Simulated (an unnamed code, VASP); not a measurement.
# HfS2 in VASP and in the unnamed code

```
Hf S
1.0
     3.59772    0.00000    0.00000
    -1.79886    3.11572    0.00000
     0.00000    0.00000   29.84936
Hf S
1 2
Direct
  0.33333 0.66667 0.30151
  0.66667 0.33333 0.34994
  0.00000 0.00000 0.25308
```

The cell was built by a generator and needn't be a form met in nature.

Alike in both runs: functional PBEsol; k mesh 9 × 9 × 1; occupations gaussian, width 0.02 eV; no spin polarisation.

The unnamed code relaxed the structure, and its values are those at the end. VASP's run is a single point on that final structure, the one shown.

```csv
,VASP,unnamed code
version,VASP 6.6.1,unnamed code
potentials or method,"VASP PAW PBE potentials, release 64 (Hf_pv, S)","scalar-relativistic, plane waves, PAW"
plane-wave cutoff (eV),520,420
valence electrons in the cell,22,38
```

The unnamed code gave:

```
gap on the k mesh at the Fermi level (eV) : 1.12
least direct gap on the mesh (eV)         : 1.96
rms of the force components (eV/Å)        : 0.001
```

What did VASP give for the same quantities?

gap on the k mesh at the Fermi level (eV): 1.14; least direct gap on the mesh (eV): 1.99; rms of the force components (eV/Å): 0.026.

With one functional, cell and mesh, what is left measures potentials, basis and numerics. The two sets of potentials don't hold the same shells in valence.

Caveats: the PAW data sets were made with another functional, which shifts forces and pressure a little (VASP); spin-orbit coupling is left out, which moves the levels of the heavy elements. As with any semilocal functional, this PBEsol gap is likely too small.
